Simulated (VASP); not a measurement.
# TePt (F-43m) in VASP: notebook, part 3 of 3

VASP 6.6.1.

### Step 5. Single point, r2SCAN+U, collinear spin, ferromagnetic start

File INCAR:

```
SYSTEM = TePt
PREC     = Accurate       ! precision mode
ENCUT    = 520            ! plane-wave cutoff, eV
EDIFF    = 1E-6           ! SCF threshold, eV
ISMEAR   = 0              ! smearing method
SIGMA    = 0.05           ! smearing width, eV
LREAL    = .FALSE.        ! projectors in reciprocal space
LASPH    = .TRUE.         ! aspherical terms in the spheres
NELM     = 100            ! most SCF steps
ALGO     = Normal         ! electronic algorithm
ISIF     = 2              ! what is computed and relaxed
LWAVE    = .FALSE.        ! write WAVECAR
LCHARG   = .FALSE.        ! write CHGCAR
ISPIN    = 2              ! spin polarisation
MAGMOM   = 0.5 0          ! initial moments
LORBIT   = 11             ! projections on sites
LMAXMIX  = 4              ! l up to which the mixer works
LDAU     = .TRUE.         ! DFT+U
LDAUTYPE = 2            
LDAUL    = 2 -1           ! shell
LDAUU    = 5 0            ! U, eV
LDAUJ    = 0 0          
LDAUPRINT= 1            
METAGGA  = R2SCAN         ! meta-GGA
LMIXTAU  = .TRUE.       
NBANDS   = 19             ! bands
```

File KPOINTS:

```
regular mesh
0
G
  5 5 5
  0 0 0
```

File POSCAR:

```
TePt
1.0
    0.0000000000      3.2450425500      3.2450425500
    3.2450425500      0.0000000000      3.2450425500
    3.2450425500      3.2450425500      0.0000000000
Pt Te
1 1
Direct
    0.0000000000      0.0000000000      0.0000000000
    0.2500000000      0.2500000000      0.2500000000
```

Potentials or basis: VASP PAW PBE potentials, release 64 (Pt, Te).

On the command line:

```
$ cat potpaw_PBE.64/Pt/POTCAR potpaw_PBE.64/Te/POTCAR > POTCAR
$ mpirun -np 1 vasp_std > vasp.out
```

OUTCAR:

```text
SYSTEM = TePt
   PREC = Accurate
   ENCUT = 520
   EDIFF = 1E-6
   ISMEAR = 0
   LREAL = .FALSE.
   LASPH = .TRUE.
   NELM = 100
   ISIF = 2
   ISPIN = 2
   LORBIT = 11
   METAGGA = R2SCAN

 ion  position               nearest neighbor table
   1  0.000  0.000  0.000-   2 2.81   2 2.81   2 2.81   2 2.81
   2  0.250  0.250  0.250-   1 2.81   1 2.81   1 2.81   1 2.81

  LATTYP: Found a face centered cubic cell.
 ALAT       =     6.4900851000

  Lattice vectors:

 A1 = (   0.0000000000,   3.2450425500,   3.2450425500)
 A2 = (   3.2450425500,   0.0000000000,   3.2450425500)
 A3 = (   3.2450425500,   3.2450425500,   0.0000000000)

Analysis of symmetry for initial positions (statically):
[... 674 lines left out ...]
 -----------------------------------------------------------------------------
  energy-cutoff  :      520.00
  volume of cell :       68.34
      direct lattice vectors                 reciprocal lattice vectors
     0.000000000  3.245042550  3.245042550    -0.154081185  0.154081185  0.154081185
     3.245042550  0.000000000  3.245042550     0.154081185 -0.154081185  0.154081185
     3.245042550  3.245042550  0.000000000     0.154081185  0.154081185 -0.154081185

 POSITION                                       TOTAL-FORCE (eV/Angst)
 -----------------------------------------------------------------------------------
      0.00000      0.00000      0.00000        -0.000000     -0.000000     -0.000000
      1.62252      1.62252      1.62252         0.000000      0.000000      0.000000
 -----------------------------------------------------------------------------------
    total drift:                               -0.000000     -0.000000     -0.000000

  FREE ENERGIE OF THE ION-ELECTRON SYSTEM (eV)
  ---------------------------------------------------
  free  energy   TOTEN  =       -72.9884696019 eV

  energy  without entropy=      -72.9858543034  energy(sigma->0) =      -72.98716195

 total charge

# of ion       s       p       d       tot
------------------------------------------
    1        0.522   0.262   8.549   9.332
    2        1.389   1.753   0.053   3.194
--------------------------------------------------
tot          1.911   2.014   8.602  12.527

 magnetization (x)

# of ion       s       p       d       tot
------------------------------------------
    1        0.012   0.006   0.115   0.134
    2        0.008   0.033  -0.000   0.041
--------------------------------------------------
tot          0.021   0.039   0.115   0.174
```

OSZICAR:

```text
N       E                     dE             d eps       ncg     rms          rms(c)
DAV:   1     0.379962640575E+01    0.37996E+01   -0.61090E+03   768   0.679E+02
DAV:   2    -0.747977416174E+02   -0.78597E+02   -0.70388E+02   885   0.151E+02
DAV:   3    -0.775917075791E+02   -0.27940E+01   -0.27561E+01   934   0.277E+01
DAV:   4    -0.776232599126E+02   -0.31552E-01   -0.31547E-01   887   0.311E+00
DAV:   5    -0.776239177422E+02   -0.65783E-03   -0.65782E-03   883   0.414E-01    0.727E+00
DAV:   6    -0.728354040724E+02    0.47885E+01   -0.70739E-01   789   0.514E+00    0.400E+00
DAV:   7    -0.728876052174E+02   -0.52201E-01   -0.57746E-01   793   0.485E+00    0.183E+00
DAV:   8    -0.729520470158E+02   -0.64442E-01   -0.20097E-01   778   0.286E+00    0.122E+00
DAV:   9    -0.728803930204E+02    0.71654E-01   -0.38498E-02   766   0.143E+00    0.449E-01
DAV:  10    -0.729800056440E+02   -0.99613E-01   -0.62006E-02   760   0.144E+00    0.219E-01
DAV:  11    -0.729882230263E+02   -0.82174E-02   -0.42570E-03   802   0.383E-01    0.502E-02
DAV:  12    -0.729880758392E+02    0.14719E-03   -0.67956E-04   802   0.170E-01    0.311E-02
DAV:  13    -0.729883542217E+02   -0.27838E-03   -0.49838E-04   796   0.139E-01    0.157E-02
DAV:  14    -0.729884672359E+02   -0.11301E-03   -0.43856E-05   790   0.399E-02    0.610E-03
DAV:  15    -0.729884684740E+02   -0.12382E-05   -0.40563E-06   843   0.138E-02    0.199E-03
DAV:  16    -0.729884697313E+02   -0.12572E-05   -0.41345E-07   652   0.503E-03    0.149E-03
DAV:  17    -0.729884696019E+02    0.12933E-06   -0.10319E-07   615   0.223E-03
   1 F= -.72988470E+02 E0= -.72987162E+02  d E =-.261530E-02  mag=     0.2035
```

stdout:

```text
POSCAR found type information on POSCAR PtTe
 POSCAR found :  2 types and       2 ions
 scaLAPACK will be used
 -----------------------------------------------------------------------------
|                                                                             |
|                                                                             |
|     You enforced a specific xc type in the INCAR file but a different       |
|     I HOPE YOU KNOW WHAT YOU ARE DOING!                                     |
|                                                                             |
 -----------------------------------------------------------------------------

 LDA part: xc-table for (None), standard interpolation
 POSCAR, INCAR and KPOINTS ok, starting setup
 FFT: planning ... GRIDC
 FFT: planning ... GRID_SOFT
 FFT: planning ... GRID
 WAVECAR not read
 entering main loop
```

It took 3.7 min on 1 thread of AMD EPYC 7R43 (Zen 3), shared host; peak memory 0.23 GiB.

What came out:

```yaml
Free_energy: -72.9885 eV
Pressure: -13.1 GPa
Band_gap_on_the_k_mesh: none (metal or under the smearing width)
Net_moment: 0.20 μB per cell
Site_moments: Pt +0.13; Te +0.04 μB
Valence_electrons_inside_the_program's_atomic_spheres: Pt 9.33; Te 3.19
```

Eigenvalues of the final occupation matrices:
```tsv
site	spin	trace	eigenvalues
site 1 d	1	4.36	0.85 0.85 0.85 0.91 0.91
site 1 d	2	4.24	0.81 0.81 0.81 0.90 0.90
```

Caveat: the PAW data sets were made with another functional, which shifts forces and pressure a little; the U is typed as a test and isn't derived for this compound.

### Step 6. The reference run

An earlier run on the cell as given: functional PBE; potentials or basis VASP PAW PBE potentials, release 64 (Pt, Te); cutoff 520 eV; k mesh 7 × 7 × 7; occupations fermi-dirac, width 0.05 eV; no spin polarisation.

* Pressure: -10.6 GPa
* Band gap on the k mesh: none (metal or under the smearing width)

### Step 7. The runs side by side

```csv
task,level,spin,U,cell,k mesh,cutoff (eV),smearing,ions in elastic constants,mesh quality,gap on the mesh (eV),pressure (GPa),moment (μB)
elastic constants,PBE,off,-,relaxed,5 × 5 × 5,600,gaussian 0.02 eV,relaxed,not flagged,-,-,-
Wannier functions by SCDM,PBE,off,-,as given,4 × 4 × 4,520,gaussian 0.02 eV,-,coarse,-,-,-
single point,PBEsol+U,"non-collinear, random start, SOC",Pt d U = 6 eV,as given,5 × 5 × 5,520,gaussian 0.05 eV,-,not flagged,-,-13.9,0.00
single point,r2SCAN+U,"collinear, ferromagnetic start",Pt d U = 5 eV,as given,5 × 5 × 5,520,gaussian 0.05 eV,-,not flagged,none,-13.1,0.20
single point,PBE,off,-,as given,7 × 7 × 7,520,fermi-dirac 0.05 eV,-,not flagged,none,-10.6,-
```

Alike in all rows: potentials or basis VASP PAW PBE potentials, release 64 (Pt, Te).

Caveats: some runs use coarse meshes; the PAW data sets were made with another functional, which shifts forces and pressure a little (some runs); the U is typed as a test and isn't derived for this compound (some runs); the elastic tensor has a negative eigenvalue, so either the cell is unstable as it stands or the mesh is too thin (some runs); spin-orbit coupling is left out, which moves the levels of the heavy elements (some runs).

Total energies depend on the potentials used, so only differences within one code and one set of settings carry meaning.
